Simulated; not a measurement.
Level of theory: DFT PBE, scalar-relativistic, plane waves, PAW. Settings: cutoff 420 eV, Γ-centred meshes spaced at most about 0.3 Å⁻¹, and about 0.25 Å⁻¹ or finer for metals (2π included), Gaussian smearing. No spin polarisation.

Each guess is relaxed in cell and atoms at zero pressure, on a coarse mesh first where it starts far from rest and then on a converged one. The steps can't lower the symmetry of the start, but it can rise. Energies are static (0 K, no zero-point motion).

Two unrelaxed guesses for HfGa₂Te₃:

A.

```
Hf Ga Te
1.0
     4.08855    0.00000    0.00000
     0.00000    4.08855    0.00000
     0.00000    0.00000    8.92287
Hf Ga Te
1 2 3
Cartesian
  2.0443 2.0443 0.0000
  2.0443 0.0000 6.5956
  0.0000 2.0443 2.3273
  2.0443 0.0000 3.4110
  0.0000 2.0443 5.5118
  0.0000 0.0000 0.0000
```

B.

```
Hf Ga Te
1.0
    -2.88774    2.88774    5.41861
     2.88774   -2.88774    5.41861
     2.88774    2.88774   -5.41861
Hf Ga Te
1 2 3
Direct
  0.50000 0.50000 0.00000
  0.75000 0.25000 0.50000
  0.25000 0.75000 0.50000
  0.50000 0.00000 0.50000
  0.00000 0.50000 0.50000
  0.00000 0.00000 0.00000
```

Question: Do they relax into the same structure? If not, which is lower?

Answer: No. A ends lower, by 0.54 eV/atom. A: P-4m2 at 24.9 Å³/atom → P-4m2 at 24.8 Å³/atom; B: I4/mmm at 30.1 Å³/atom → I4/mmm at 35.5 Å³/atom. Counting Te atoms around Ga and Hf (those within 1.25 times the shortest such distance or 1.15 times the sum of covalent radii, 1.27 where that leaves under three; a plus sign parts nearer from farther groups; the shortest distance is added where it exceeds 1.18 times the sum of covalent radii), the end of A has Hf 4+4, Ga 5+2 and the end of B has Hf 4, Ga 2 from 3.1 Å. The end of B holds Te–Te nets (shortest 2.93 Å); in the end of A the shortest Te–Te distance is 3.50 Å. End of A. Conventional cell: a = 4.234 Å, c = 8.313 Å. Around Hf lie 4 Te at 2.99 Å, 4 Ga at 3.34 Å and 4 Te at 3.50 Å; Ga is surrounded by 5 Te at 2.93–3.00 Å, 2 Hf at 3.34 Å and 2 Te at 3.34 Å; around Te on a site of symmetry 2mm lie 5 Ga at 2.93–3.00 Å, 2 Hf at 3.50 Å and 2 Te at 3.50 Å; 1 more site not described. End of B. Conventional cell: a = 5.861 Å, c = 12.392 Å. Around Hf lie 4 Te at 2.93 Å; around Ga lie 2 Te at 3.10 Å; around Te on a site of symmetry mmm lie 2 Hf at 2.93 Å, 2 Te at 2.93 Å and 2 Ga at 3.10 Å; 1 more site not described.

Ends held by symmetry can be saddle points. Neither end is the lowest form computed: that has space group R-3m (No. 166) and lies 205 meV/atom below the better end. These runs have no spin–orbit coupling, which can matter for Hf and Te. Some candidate types were left out of the draw beforehand, so a known form may be missing.
